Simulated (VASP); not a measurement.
# Settings for AgCl: self-consistent run

AgCl, molecule in box, 2 atoms in the cell. LDA; PAW potentials Cl, Ag (LDA set). VASP 6.6.1. The cell is changed on purpose: last atom moved by 0.04 Å along z.

Wanted: energy within 10 meV/atom; forces within 0.05 eV/Å.

What the run is for: forces.

POSCAR:
```
AgCl
1.0
   11.0000000000      0.0000000000      0.0000000000
    0.0000000000     10.0000000000      0.0000000000
    0.0000000000      0.0000000000     10.0000000000
Cl Ag
1 1
Direct
    0.5896227300      0.4673550000      0.5523000000
    0.4127409100      0.5368450000      0.4585000000
```

The series start from Plane-wave cutoff (eV): 340; Precision mode (PREC): Accurate; Electronic threshold (eV): 1e-6; Bands in all (NBANDS): 19; Projection operators (LREAL): Auto, ROPT -0.00025; Electronic algorithm: ALGO=Normal; Support grid and gradient cutoff: ADDGRID=False GGA_COMPAT=False; Use of symmetry (ISYM): defaults; Density mixing: defaults. Each series keeps the choices made before it, and each single choice may use up half of a tolerance.

## Plane-wave cutoff (eV)

| Plane-wave cutoff (eV) | Energy less reference (meV/atom) | Forces, largest deviation (eV/Å) | SCF iterations | Time (s) |
|---|---|---|---|---|
| 260 | 2 | 0.004 | 27 | 17 |
| 300 | -2 | 0.009 | 27 | 18 |
| 340 | 0 | 0.009 | 27 | 20 |
| 390 | 0 | 0.003 | 27 | 27 |
| 470 | 0 | 0.003 | 27 | 34 |
| 590 (reference) | 0 | 0.000 | 27 | 51 |

## Precision mode (PREC)

| Precision mode (PREC) | Energy less reference (meV/atom) | Forces, largest deviation (eV/Å) | SCF iterations | Time (s) |
|---|---|---|---|---|
| SingleN | 0 | 0.039 | 27 | 4.9 |
| Normal | -2 | 0.006 | 27 | 6.3 |
| Accurate (reference) | 0 | 0.000 | 27 | 17 |

## Electronic threshold (eV)

| Electronic threshold (eV) | Energy less reference (meV/atom) | Forces, largest deviation (eV/Å) | SCF iterations | Time (s) |
|---|---|---|---|---|
| 0.001 | 1 | 0.007 | 18 | 4.2 |
| 0.0001 | 0 | 0.000 | 21 | 4.9 |
| 1e-5 | 0 | 0.000 | 24 | 5.3 |
| 1e-6 | 0 | 0.000 | 27 | 6.3 |
| 1e-7 | 0 | 0.000 | 29 | 6.0 |
| 1e-8 (reference) | 0 | 0.000 | 31 | 6.7 |

## Bands in all (NBANDS)

| Bands in all (NBANDS) | Energy less reference (meV/atom) | Forces, largest deviation (eV/Å) | SCF iterations | Time (s) |
|---|---|---|---|---|
| 10 | 1 | 0.002 | 18 | 3.1 |
| 11 | 0 | 0.000 | 19 | 3.4 |
| 13 | 0 | 0.002 | 19 | 3.6 |
| 15 | 0 | 0.003 | 18 | 3.6 |
| 19 | 0 | 0.004 | 18 | 4.2 |
| 29 (reference) | 0 | 0.000 | 19 | 5.4 |

## Projection operators (LREAL)

| Projection operators (LREAL) | Energy less reference (meV/atom) | Forces, largest deviation (eV/Å) | SCF iterations | Time (s) |
|---|---|---|---|---|
| Auto, ROPT -0.005 | -1 | 0.054 | 18 | 3.0 |
| Auto, ROPT -0.002 | 1 | 0.008 | 18 | 3.0 |
| Auto, ROPT -0.001 | -1 | 0.002 | 18 | 3.1 |
| Auto, ROPT -0.0005 | -1 | 0.001 | 18 | 3.0 |
| Auto, ROPT -0.00025 | 0 | 0.001 | 18 | 3.1 |
| Auto, ROPT -0.0001 | 0 | 0.000 | 18 | 3.0 |
| False (reference) | 0 | 0.000 | 18 | 3.0 |

## Electronic algorithm

| Electronic algorithm | Energy less reference (meV/atom) | Forces, largest deviation (eV/Å) | SCF iterations | Time (s) |
|---|---|---|---|---|
| ALGO=Normal | 0 | 0.000 | 18 | 3.0 |
| ALGO=Fast | 0 | 0.016 | 19 | 3.2 |
| ALGO=VeryFast | no result | no result | 120 | 23 |
| ALGO=All ISEARCH=1 | -1 | 0.001 | 15 | 3.0 |
| ALGO=All ISEARCH=0 | -1 | 0.001 | 15 | 3.0 |
| ALGO=Damped TIME=0.4 | 0 | 0.029 | 17 | 3.2 |
| ALGO=Damped TIME=0.1 | 0 | 0.078 | 24 | 3.6 |

## Support grid and gradient cutoff

| Support grid and gradient cutoff | Energy less reference (meV/atom) | Forces, largest deviation (eV/Å) | SCF iterations | Time (s) |
|---|---|---|---|---|
| ADDGRID=False GGA_COMPAT=False | 0 | 0.000 | 18 | 3.0 |
| ADDGRID=True GGA_COMPAT=False | 0 | 0.002 | 18 | 7.0 |
| ADDGRID=False GGA_COMPAT=True | 0 | 0.000 | 18 | 3.1 |

## Use of symmetry (ISYM)

| Use of symmetry (ISYM) | Energy less reference (meV/atom) | Forces, largest deviation (eV/Å) | SCF iterations | Time (s) |
|---|---|---|---|---|
| defaults | 0 | 0.000 | 18 | 3.0 |
| ISYM=1 | 0 | 0.000 | 18 | 3.0 |
| ISYM=0 | 0 | 0.000 | 18 | 3.0 |
| ISYM=-1 | 0 | 0.000 | 18 | 3.1 |

## Density mixing

| Density mixing | Energy less reference (meV/atom) | Forces, largest deviation (eV/Å) | SCF iterations | Time (s) |
|---|---|---|---|---|
| defaults | 0 | 0.000 | 18 | 3.0 |
| AMIN=0.01 | -1 | 0.004 | 19 | 3.3 |
| AMIX=0.2 AMIN=0.01 | 0 | 0.005 | 22 | 3.6 |
| BMIX=3.0 AMIN=0.01 | 4 | 0.004 | 26 | 4.5 |
| AMIX=0.1 BMIX=0.0001 | -1 | 0.017 | 17 | 2.9 |
| BMIX=0.0001 | -1 | 0.001 | 13 | 2.3 |
| MAXMIX=-10 | 0 | 0.000 | 18 | 3.2 |
| WC=0 | 0 | 0.004 | 19 | 3.2 |

## Question

The rows run from the loosest to the tightest (no order: electronic algorithm, support grid and gradient cutoff, use of symmetry, density mixing). For each series: choose the loosest value from which every tighter one stays within half of the tolerance; where there is no order, keep the first row unless others stay within half of the tolerance and take at least 30 % less time, and then take the fastest.

## Answer

- Plane-wave cutoff (eV): 260
- Precision mode (PREC): Normal
- Electronic threshold (eV): 0.001
- Bands in all (NBANDS): 10
- Projection operators (LREAL): Auto, ROPT -0.002
- Electronic algorithm: ALGO=Normal
- Support grid and gradient cutoff: ADDGRID=False GGA_COMPAT=False
- Use of symmetry (ISYM): defaults
- Density mixing: defaults

- Electronic algorithm: all of these runs have EDIFF = 0.001, as chosen above, so part of the differences may be unfinished self-consistency or another electronic state.

## All choices together

| Input | Energy less reference (meV/atom) | Forces, largest deviation (eV/Å) | Time (s) |
|---|---|---|---|
| the program's defaults (naive) | 6 | 0.004 | 4.3 |
| chosen settings | 2 | 0.001 | 3.0 |
| reference settings throughout | 0 | 0.000 | 69 |

The tolerance is met.

Values of the reference run: Forces: -0.4365, 0.1537, -0.2074, 0.4365, -0.1537, 0.2074 eV/Å.

## The input

INCAR:
```
GGA = CA
ISMEAR = 0
SIGMA = 0.03
LWAVE = False
LCHARG = False
ISIF = 0
PREC = Normal
LASPH = True
LREAL = Auto
ALGO = Normal
EDIFF = 0.001
NELM = 120
GGA_COMPAT = False
ENCUT = 260
EFERMI = MIDGAP
NELMDL = -8
NBANDS = 10
ROPT = -0.002 -0.002
ADDGRID = False
```

KPOINTS:
```
k-points
0
Gamma
  1 1 1
```

Commands:
```
cat potpaw_LDA.64/Cl/POTCAR potpaw_LDA.64/Ag/POTCAR > POTCAR
mpirun -np 1 vasp_gam > vasp.out
```

The naive input happens to agree within the tolerance here, in 4.3 s.

The chosen input took VASP 6.6.1 3.0 s on 1 core (Intel Xeon Platinum 8488C (Sapphire Rapids)), a shared host.

## An input that fails: damping step far too long

The electronic loop stops at its limit of 91 steps.

Changes against the starting input:
```
- ALGO = Normal
- NELM = 120
+ ALGO = Damped
+ NELM = 91
+ TIME = 2.0
```
